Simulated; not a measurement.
Here is an unrelaxed guess for Ga3BSb4.

```cif
data_structure
_symmetry_space_group_name_H-M 'P3m1'
_symmetry_Int_Tables_number 156
_cell_length_a 4.0054
_cell_length_b 4.0054
_cell_length_c 13.2253
_cell_angle_alpha 90.000
_cell_angle_beta 90.000
_cell_angle_gamma 120.000
_cell_volume 183.75
loop_
_atom_site_label
_atom_site_type_symbol
_atom_site_symmetry_multiplicity
_atom_site_Wyckoff_symbol
_atom_site_fract_x
_atom_site_fract_y
_atom_site_fract_z
_atom_site_occupancy
Ga1 Ga 1 a 0.00000 0.00000 0.25034 1
Ga2 Ga 1 c 0.66667 0.33333 0.00034 1
Ga3 Ga 1 c 0.66667 0.33333 0.50034 1
B1 B 1 a 0.00000 0.00000 0.75034 1
Sb1 Sb 1 a 0.00000 0.00000 0.43711 1
Sb2 Sb 1 a 0.00000 0.00000 0.93711 1
Sb3 Sb 1 c 0.66667 0.33333 0.18711 1
Sb4 Sb 1 c 0.66667 0.33333 0.68711 1
```

Method: DFT PBE, scalar-relativistic, plane waves, PAW. Settings: cutoff 420 eV, Γ-centred mesh 6×6×2 on the computed 8-atom cell, Gaussian smearing of 0.10 eV; no spin polarisation.

Formation energies are uncorrected and refer to the elements' standard structures at the same level.

Problem. What does a single point on this coarse mesh give?

Solution. The pressure is 13.4 GPa (the mean over three directions, positive in compression), the largest force is 2.84 eV/Å, and the energy is +0.33 eV/atom against the elements. The shortest distance is 2.46 Å.

Problem. Is it a good guess?

Solution. A rough one: relaxing gains about 0.23 eV/atom (the start's value is from the coarse mesh, so the gain is rough) in 10 ionic steps and ends at +0.11 eV/atom on the finer mesh. The symmetry stays P3m1 (No. 156). The volume per atom grows by 17.2 %, from 23.0 to 26.9 Å³. The shortest distance goes from 2.46 Å (B–Sb and Ga–Sb) to 2.32 Å (B–Sb). Conventional cell: a = 4.212 Å, c = 14.013 Å. Ga on its first site has 4 Sb at 2.63–2.68 Å; B has 1 Sb at 2.32 Å and 3 Sb at 2.53 Å; around Sb on its first site lie 4 Ga at 2.62–2.68 Å; 5 more sites not described.

The last run used a 12×12×4 mesh (in the run's order of axes) for its 8-atom cell and Gaussian smearing of 0.10 eV. Spin–orbit coupling, which can matter for Sb, is left out. The relaxation can't lower the symmetry of the start, and the grade says only how near the guess is to its own end. A structure relaxed within its symmetry needn't be a true minimum. Another cell of Ga3BSb4 relaxed alike, in P-4m2, lies 29 meV/atom lower, so this cell isn't the stable form at this level.

Wall times with 8 atoms in the input, where recorded: PBE single point, 22 s; PBE cell relaxation (3 runs), 3 to 14 min each. They ran on one thread of Intel Xeon at 2.5 GHz (Skylake/Cascade Lake). Launch command: `dft run input.yaml --threads 1 --pin off --max-ram 2560MiB --backend cpu --events-out ev --progress --plain --runs-dir out`. The times give a sense of scale, and aren't a controlled comparison. The hosts were shared with other jobs. The program was a development build.
